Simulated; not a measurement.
An input:

```yaml
crystal:
  lattice:
    - [5.5287425873, 0.0, 0.0]
    - [-2.7643712937, 4.7880315316, 0.0]
    - [0.0, 0.0, 18.1062685724]
  atoms:
    - { symbol: Cs, position: [1.0, 0.0, 0.0] }
    - { symbol: Cs, position: [0.0, 0.0, 0.5] }
    - { symbol: Cs, position: [0.3333333333, 0.6666666667, 0.25] }
    - { symbol: Cs, position: [0.6666666667, 0.3333333333, 0.75] }
hamiltonian:
  xc: blyp
  pseudopotentials:
    kind: paw
    paw:
      Cs: "pseudopotentials/Cs.paw"
basis:
  ecutwfc: 420
  fft_grid_basis: typed
kpoints:
  mp_grid: { grid: [8, 8, 2], shift: [0, 0, 0] }
magnetization:
  spin_polarized: false
scf:
  occupations: { method: fermi_dirac, width: 0.1 }
  lower_state_search: "off"
output:
  stress: true
```

Terminal output

```
Engine: dft, aarch64-unknown-linux-gnu
Pseudopotentials: kind: paw
Pseudopotential: Cs, paw, valence charge 9, recommended cutoff 420 eV (normal) 
Functional definition: BLYP
  parameter beta = 0.0042
  parameter a = 0.04918
  parameter b = 0.132
  parameter c = 0.2533
  parameter d = 0.349
  exchange = b88_x(beta = beta)
  correlation = lyp_c(a = a, b = b, c = c, d = d)
Crystal: 4 atoms, lattice volume = 479.305 Å³
Basis set: ecut = 420 eV, 9397 PW (Γ), exchange–correlation on 80×80×250 points (8 copies of the dense FFT grid, shifted against one another)
Bands: 22, of which v1, the nominal top of the filled ones, is band 18 counted from 1 (17 counted from 0)
Symmetry: 24 space group operations
Space group: P63/mmc (ITA 194), of the structure as read, at distance tolerance 7.8e-5 Å
k-points: 20 of 128
Non-local potential: Cs, projectors of the file, l = 0: 3, l = 1: 2, l = 2: 2, l = 3: 2
PAW form: soft (Blöchl's): semilocal exchange-correlation on the pseudo side does not see the compensation charge
PAW frozen core: Cs, regenerated for the run's functional, and the local potential with it (the file was generated under x = pbe(κ = 0.804, μ = 0.2195149727645171), c = pbe(β = 0.06672455060314922))
PAW one-centre angular grid: Cs, 194 points (default); XC on 64 Gauss nodes
Initial density: superposition of atomic densities (neutral atoms: chi_scale 0, normalization atom), corrected by the library's trained network
Initial wavefunctions: pseudopotential atomic-orbital guess
Functional: x = b88, c = lyp
SCF iter   1: F=—  HF=-22757.649161 eV  |F-HF|=—  |Δ(HF+E_count)|=         —  Δρ=1.18e-3  dr2=5.48e-3  ethr=1.77e-3  ⟨swp⟩=6.8  Hψ=2151  notcnv=0
SCF iter   2: F=—  HF=-22757.655450 eV  |F-HF|=—  |Δ(HF+E_count)|=   6.29e-3  Δρ=7.57e-4  dr2=2.88e-3  ethr=1.52e-5  ⟨swp⟩=2.5  Hψ=1002  notcnv=0
SCF iter   3: F=—  HF=-22757.663404 eV  |F-HF|=—  |Δ(HF+E_count)|=   7.95e-3  Δρ=1.76e-4  dr2=3.98e-4  ethr=8.00e-6  ⟨swp⟩=3.4  Hψ=875  notcnv=0
SCF iter   4: F=—  HF=-22757.664561 eV  |F-HF|=—  |Δ(HF+E_count)|=   1.16e-3  Δρ=8.17e-5  dr2=1.30e-4  ethr=1.10e-6  ⟨swp⟩=3.4  Hψ=959  notcnv=0
SCF iter   5: F=—  HF=-22757.664900 eV  |F-HF|=—  |Δ(HF+E_count)|=   3.39e-4  Δρ=4.16e-5  dr2=1.76e-5  ethr=3.62e-7  ⟨swp⟩=3.0  Hψ=839  notcnv=0
SCF iter   6: F=—  HF=-22757.664966 eV  |F-HF|=—  |Δ(HF+E_count)|=   6.56e-5  Δρ=1.64e-5  dr2=4.03e-6  ethr=4.89e-8  ⟨swp⟩=3.0  Hψ=872  notcnv=0
SCF iter   7: F=—  HF=-22757.664989 eV  |F-HF|=—  |Δ(HF+E_count)|=   2.30e-5  Δρ=7.41e-6  dr2=5.96e-7  ethr=1.12e-8  ⟨swp⟩=3.0  Hψ=869  notcnv=0
SCF iter   8: F=-22757.664991 eV  HF=-22757.664990 eV  |F-HF|=4.50e-7  |Δ(HF+E_count)|=   1.33e-6  Δρ=2.92e-6  dr2=6.22e-8  ethr=2.78e-10  ⟨swp⟩=4.0  Hψ=2153  notcnv=0
SCF 1 converged in 8 iterations: F = -22757.664991 eV  dr2 = 6.22e-8
SCF converged after 8 iterations
Free energy (F): -22757.664991 eV
Harris-Foulkes:  -22757.664990 eV  (|F-HF|=4.50e-7)
Internal energy: -22757.499263 eV  (E = F + TS)
E sigma→0 (E₀):  -22757.582127 eV
Entropy (-TS):   -0.165728 eV (-41.432 meV/atom)
Fermi energy:    2.470795 eV
--- Per-component energies (eV) ---
  E_band       = -364.886316
  E_kinetic    = 561.567955
  E_local      = -1606.718584  (includes V_loc(G=0)·N_el)
  E_nonlocal   = 122.966779
  E_hartree    = 564.319434
  E_xc         = -681.526151
  E_vxc        = -485.222095  (∫ρ·V_xc dr)
  E_paw        = -20351.831700  (= ΣΔE_a)
  E_vpaw       = -86.115517  (= ΣTr[D̂ρ^β])
  E_aug_tail   = -0.000006  (compensation charges beyond the density's cutoff)
  E_ewald      = -1366.617198
  E_core_change = 0.340209  (= ΣΔE_core)
  E_smearing   = -0.165728  (= −TS)
  E_closure    = 0.000000  (closes the sum)
  Σ components = -22757.664991   (vs F -22757.664991, Δ=0.00e0)
--- Stress (GPa, compression-positive) ---
        0.086252       0.000000       0.000000
        0.000000       0.086252       0.000000
        0.000000       0.000000       0.067153
  P = ⅓ Tr σ = 0.0799 GPa (0.799 kbar)
```

Timing: the BLYP equation of state behind this (4 atoms in its input) took 8.4 s on 2 threads (processor not recorded). The program was a development build.
